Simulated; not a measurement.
Theory: DFT PBE, scalar-relativistic, plane waves, PAW. All cells share a 420 eV cutoff and Γ-centred k meshes spaced at most about 0.3 Å⁻¹ (about 0.25 or finer for metals, 2π included). No spin polarisation in the final relaxations.

Temperature and zero-point effects are left out.

Two forms of ZrAl₃N₄ were relaxed alike.

A.

Space group P-6m2 (No. 187). a = 2.944 Å, b = 2.944 Å, c = 10.460 Å, α = 90.00°, β = 90.00°, γ = 120.00°
```tsv
atom	site	symmetry	x	y	z
Zr	1b	-6m2	0.0000	0.0000	0.5000
Al	1a	-6m2	0.0000	0.0000	0.0000
Al	2h	3m.	0.3333	0.6667	0.2430
N	2i	3m.	0.6667	0.3333	0.8791
N	2i	3m.	0.6667	0.3333	0.3587
```

B.

Space group Pm-3m (No. 221). a = 4.289 Å, b = 4.289 Å, c = 4.289 Å, α = 90.00°, β = 90.00°, γ = 90.00°
| atom | site | symmetry | x | y | z |
| --- | --- | --- | --- | --- | --- |
| Zr | 1b | m-3m | 0.5000 | 0.5000 | 0.5000 |
| Al | 3d | 4/mm.m | 0.0000 | 0.5000 | 0.0000 |
| N | 1a | m-3m | 0.0000 | 0.0000 | 0.0000 |
| N | 3c | 4/mm.m | 0.5000 | 0.0000 | 0.5000 |

**Question.** Which form is favoured at zero pressure, and by what margin per atom?

**Answer.** B is lower, by 168 meV/atom. A has space group P-6m2 (No. 187), 9.8 Å³/atom and no gap on its mesh; B has Zr and Al ordered on rock salt sites, space group Pm-3m (No. 221), 9.9 Å³/atom and no gap. Counting N atoms around Al and Zr (those within 1.25 times the shortest such distance or 1.15 times the sum of covalent radii), A and B both have Zr 6, Al 6. Both come from invented guesses. A third cell relaxed alike, in P4/mmm, lies 129 meV/atom below the lower of the two.

A magnetic state wasn't ruled out in cells without spin, among them Pm-3m. Cells relaxed within their symmetry can be saddle points.

Run times: 3 of the runs behind this (PBE cell relaxation; inputs of 8 atoms) took 16 to 40 s of wall time each, on one thread of Intel Xeon 6975P-C (Granite Rapids). Launch command: `dft run input.yaml --threads 1 --pin off --max-ram 2560MiB --backend cpu --events-out ev --progress --plain --runs-dir out`. The hosts were shared, and the program was a development build.
